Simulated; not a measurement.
**Structure relaxation of TiTl2P3**

Method: DFT PBE, scalar-relativistic, plane waves, PAW. Cutoff 420 eV, Γ-centred k mesh, Gaussian smearing, no spin polarisation in the final step.

This is the end of a relaxation of cell and atoms.

```xyz
6
Lattice="5.2095 0.0000 0.0000 -2.6048 4.5116 0.0000 0.0000 0.0000 5.6256" Properties=species:S:1:pos:R:3 pbc="T T T"
Ti    0.0000    0.0000    0.0000
Tl    0.0000    3.0077    0.0000
Tl    2.6048    1.5039    0.0000
P     2.6048    0.0000    2.8128
P     1.3024    2.2558    2.8128
P    -1.3024    2.2558    2.8128
```

Energies over the elements count from the elements' standard structures at the same level, with no empirical corrections.

Q: What space group does it have?

A: P6/mmm (No. 191). Conventional cell: a = 5.210 Å, c = 5.626 Å. Ti has 6 Tl at 3.01 Å; Tl is coordinated by 3 Ti at 3.01 Å, 3 Tl at 3.01 Å and 6 P at 3.19 Å; P is coordinated by 4 P at 2.60 Å.

Q: How far does it lie from the elements in energy?

A: 0.77 eV/atom.

Q: Is it a metal?

A: Yes, bands cross the Fermi level on the 12×12×8 mesh.

The final run used a 12×12×8 mesh on its 6-atom cell and 0.10 eV smearing. For metals, differences of a few meV/atom aren't resolved. Spin–orbit coupling is left out. The cell came from a trial start, so TiTl2P3 may not exist in this structure.

Cost: 3 runs of about 3 core-minutes in all, on Intel Xeon Platinum 8259CL (Skylake/Cascade Lake) (shared hosts).